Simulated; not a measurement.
This is a relaxation of cell and atoms with the program on YAl3N4 as one 8-atom ordering (Pm) on the wurtzite lattice; the level of theory is r2SCAN. The starting cell comes from a relaxation with PBE.

```yaml
crystal:
  lattice:
    - [5.1929560143, 0.0, 0.0411832275]
    - [0.0, 3.2847755554, 0.0]
    - [0.0436812262, 0.0, 5.8042679581]
  atoms:
    - { symbol: Al, position: [0.0014162952, 0.0, 0.6774785103] }
    - { symbol: Al, position: [-0.0028923788, 0.5, 0.1537954783] }
    - { symbol: Al, position: [0.5103138802, 0.5, 0.8353540289] }
    - { symbol: "Y", position: [0.5136078784, 0.0, 0.337119288] }
    - { symbol: "N", position: [0.635758034, 0.0, 0.7031046009] }
    - { symbol: "N", position: [0.6397780579, 0.5, 0.1287724228] }
    - { symbol: "N", position: [0.1335414534, 0.5, 0.8296308349] }
    - { symbol: "N", position: [0.0684767796, 0.0, 0.3347448358] }
kpoints:
  mp_grid: { grid: [4, 8, 4] }
hamiltonian:
  xc: r2scan
scf:
  occupations: { method: fermi_dirac, width: 0.02 }
relax:
  f_tol: 0.005
  cell: {}
```

The trajectory has 6 recorded frames, each with positions in Å and forces in eV/Å. The last, and any step after a large change of cell, is solved on a basis re-selected at its cell; pressure is positive in compression.

Step 1: energy 0.0 meV/atom from step 1, largest force component 0.153 eV/Å, pressure -3.28 GPa
```xyz
8
Lattice="5.1930 0.0000 0.0412 0.0000 3.2848 0.0000 0.0437 0.0000 5.8043" Properties=species:S:1:pos:R:3:forces:R:3 pbc="T T T"
Al    0.0369    0.0000    3.9323   -0.0846    0.0000    0.0090
Al   -0.0083    1.6424    0.8926   -0.1535    0.0000   -0.0038
Al    2.6865    1.6424    4.8696    0.0632    0.0000    0.1004
Y     2.6819    0.0000    1.9779    0.0738    0.0000   -0.0364
N     3.3322    0.0000    4.1072    0.0506    0.0000    0.0790
N     3.3280    1.6424    0.7738    0.0887    0.0000   -0.1273
N     0.7297    1.6424    4.8209    0.0188    0.0000    0.0030
N     0.3702    0.0000    1.9458   -0.0569    0.0000   -0.0239
```

Step 2: energy -2.2 meV/atom from step 1, largest force component 0.170 eV/Å, pressure -1.06 GPa
```xyz
8
Lattice="5.1703 0.0000 0.0417 0.0000 3.2693 0.0000 0.0443 0.0000 5.7817" Properties=species:S:1:pos:R:3:forces:R:3 pbc="T T T"
Al    0.0369    0.0000    3.9155   -0.0353    0.0000    0.0141
Al   -0.0086    1.6346    0.8878   -0.0687    0.0000   -0.0044
Al    2.6748    1.6346    4.8524    0.0371    0.0000    0.0519
Y     2.6734    0.0000    1.9726   -0.0101    0.0000   -0.0049
N     3.3175    0.0000    4.0918    0.0579    0.0000    0.1227
N     3.3129    1.6346    0.7718    0.1020    0.0000   -0.1699
N     0.7266    1.6346    4.8014    0.0086    0.0000    0.0028
N     0.3693    0.0000    1.9375   -0.0915    0.0000   -0.0123
```

Step 3: energy -2.7 meV/atom from step 1, largest force component 0.039 eV/Å, pressure +0.06 GPa
```xyz
8
Lattice="5.1605 0.0000 0.0425 0.0000 3.2593 0.0000 0.0452 0.0000 5.7706" Properties=species:S:1:pos:R:3:forces:R:3 pbc="T T T"
Al    0.0392    0.0000    3.9096   -0.0387    0.0000   -0.0056
Al   -0.0094    1.6297    0.8839   -0.0393    0.0000    0.0166
Al    2.6726    1.6297    4.8435    0.0089    0.0000    0.0066
Y     2.6655    0.0000    1.9698    0.0362    0.0000    0.0022
N     3.3162    0.0000    4.0900   -0.0035    0.0000    0.0001
N     3.3100    1.6297    0.7649    0.0041    0.0000   -0.0052
N     0.7289    1.6297    4.7927    0.0092    0.0000   -0.0103
N     0.3588    0.0000    1.9341    0.0233    0.0000   -0.0045
```

Step 4: energy -2.7 meV/atom from step 1, largest force component 0.021 eV/Å, pressure +0.03 GPa
```xyz
8
Lattice="5.1610 0.0000 0.0430 0.0000 3.2598 0.0000 0.0457 0.0000 5.7713" Properties=species:S:1:pos:R:3:forces:R:3 pbc="T T T"
Al    0.0370    0.0000    3.9095    0.0084    0.0000    0.0081
Al   -0.0102    1.6299    0.8844    0.0092    0.0000   -0.0007
Al    2.6725    1.6299    4.8449   -0.0118    0.0000   -0.0021
Y     2.6699    0.0000    1.9706   -0.0208    0.0000    0.0023
N     3.3155    0.0000    4.0918    0.0085    0.0000   -0.0068
N     3.3107    1.6299    0.7647    0.0072    0.0000    0.0031
N     0.7284    1.6299    4.7927    0.0063    0.0000   -0.0043
N     0.3615    0.0000    1.9340   -0.0068    0.0000    0.0003
```

Step 5: energy -2.7 meV/atom from step 1, largest force component 0.003 eV/Å, pressure 0.00 GPa
```xyz
8
Lattice="5.1604 0.0000 0.0435 0.0000 3.2603 0.0000 0.0463 0.0000 5.7718" Properties=species:S:1:pos:R:3:forces:R:3 pbc="T T T"
Al    0.0380    0.0000    3.9102   -0.0016    0.0000    0.0010
Al   -0.0099    1.6301    0.8845    0.0003    0.0000    0.0005
Al    2.6728    1.6301    4.8456   -0.0002    0.0000   -0.0004
Y     2.6685    0.0000    1.9711   -0.0006    0.0000    0.0020
N     3.3160    0.0000    4.0921    0.0018    0.0000   -0.0018
N     3.3103    1.6301    0.7653    0.0012    0.0000   -0.0005
N     0.7294    1.6301    4.7927   -0.0006    0.0000    0.0018
N     0.3609    0.0000    1.9342   -0.0001    0.0000   -0.0025
```

Step 6: energy -2.6 meV/atom from step 1, largest force component 0.003 eV/Å, pressure 0.00 GPa
```xyz
8
Lattice="5.1604 0.0000 0.0435 0.0000 3.2603 0.0000 0.0463 0.0000 5.7718" Properties=species:S:1:pos:R:3:forces:R:3 pbc="T T T"
Al    0.0380    0.0000    3.9102   -0.0015    0.0000    0.0009
Al   -0.0099    1.6301    0.8845    0.0004    0.0000    0.0005
Al    2.6728    1.6301    4.8456   -0.0002    0.0000   -0.0005
Y     2.6685    0.0000    1.9711   -0.0007    0.0000    0.0020
N     3.3160    0.0000    4.0921    0.0018    0.0000   -0.0018
N     3.3103    1.6301    0.7653    0.0012    0.0000   -0.0004
N     0.7294    1.6301    4.7927   -0.0007    0.0000    0.0017
N     0.3609    0.0000    1.9342   -0.0001    0.0000   -0.0025
```

In 5 steps the volume changed by -1.9 %; between the first SCF and the last, each on a basis chosen for its cell, the energy fell by 2.6 meV an atom. Final cell: the symmetry is Pm (No. 6, monoclinic); a = 5.161 Å, b = 3.260 Å, c = 5.772 Å, β = 90.9° in the conventional setting, 12.14 Å³ an atom. Al has 4 N at 1.89–2.00 Å; Al has 4 N at 1.85–1.99 Å; Al has 4 N at 1.82–1.94 Å; Y has 4 N at 2.13–2.31 Å; N has 3 Al at 1.89–1.91 Å and 1 Y at 2.22 Å; N has 2 Al at 1.82–1.85 Å and 2 Y at 2.13 Å; N has 4 Al at 1.94–1.99 Å; N has 3 Al at 1.97–2.00 Å and 1 Y at 2.31 Å.

Command: `dft run input.yaml --threads 4 --pin off --max-ram 6451MiB --backend cpu --events-out ev --progress --plain --runs-dir out`. Wall time 39 s on 4 threads of Arm Neoverse V1 (shared host); peak host memory 0.6 GiB.

Simulation only: spin-unpolarised, and no claim that this is the phase found in nature.
